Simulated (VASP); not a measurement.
Write the native input for VASP 6.6.1 that does the following.

```
Task                   : single point
Functional             : PBE
Potentials or basis    : VASP PAW PBE potentials, release 64 (Mo_sv, Se)
Cutoff                 : 520 eV
k mesh                 : 2 × 2 × 1
Occupations            : fermi-dirac, width 0.05 eV
Spin                   : no spin polarisation
Dipole correction      : no
Further INCAR settings : ALGO = Fast; EDIFF = 1e-06; NBANDS = 67
```

The structure of Mo4Se9 lies in POSCAR:

```
Mo4Se9
1.0
    6.6400000000      0.0000000000      0.0000000000
   -3.3200000000      5.7504090000      0.0000000000
    0.0000000000      0.0000000000     15.1500000000
Mo Se
4 9
Direct
    0.0135730669      0.0224578808      0.1668882508
    0.0039797612      0.5189848235      0.1654012541
    0.5144209242      0.0292391376      0.1665671287
    0.5126247807      0.5213363084      0.1676982838
    0.3468158633      0.1894720880      0.2781035644
    0.3463403461      0.1914562947      0.0561904290
    0.3354993551      0.6930661802      0.2748390099
    0.3448418084      0.6899836168      0.0588506271
    0.8464685701      0.1897901523      0.2770888449
    0.8458906049      0.1868164508      0.0555625083
    0.8462730352      0.6882611306      0.2772524092
    0.8436605330      0.6899933553      0.0560095050
    0.2335139145     -0.2823423516      0.4173700330
```

The cell was built by a generator and needn't be a form met in nature.

The input as run:

INCAR

```
PREC     = Accurate       # precision mode
ENCUT    = 520            # plane-wave cutoff, eV
EDIFF    = 1E-6           # SCF threshold, eV
ISMEAR   = -1             # smearing method
SIGMA    = 0.05           # smearing width, eV
LREAL    = F              # projectors in reciprocal space
LASPH    = T              # aspherical terms in the spheres
NELM     = 80             # most SCF steps
ALGO     = Fast           # electronic algorithm
ISIF     = 2              # what is computed and relaxed
LWAVE    = F              # write WAVECAR
LCHARG   = F              # write CHGCAR
GGA      = PE             # functional
NBANDS   = 67             # bands
```

KPOINTS

```
regular mesh
0
Gamma
  2 2 1
```

Potentials or basis: VASP PAW PBE potentials, release 64 (Mo_sv, Se).

Command:

```sh
$ cat potpaw_PBE.64/Mo_sv/POTCAR potpaw_PBE.64/Se/POTCAR > POTCAR
$ mpirun -np 1 vasp_std > vasp.out
```

It gave:

```json
{"Largest force": "0.560 eV/Å", "Band gap on the k mesh": "0.91 eV, indirect (least direct gap 1.02 eV)"}
```

Caveat: the k mesh is coarse (spacing up to 0.55 Å⁻¹), so the values aren't converged.

Wall time 6.5 min on 1 thread of Intel(R) Xeon(R) Platinum 8559C (Emerald Rapids), with other jobs on the host, peak memory 0.66 GiB.
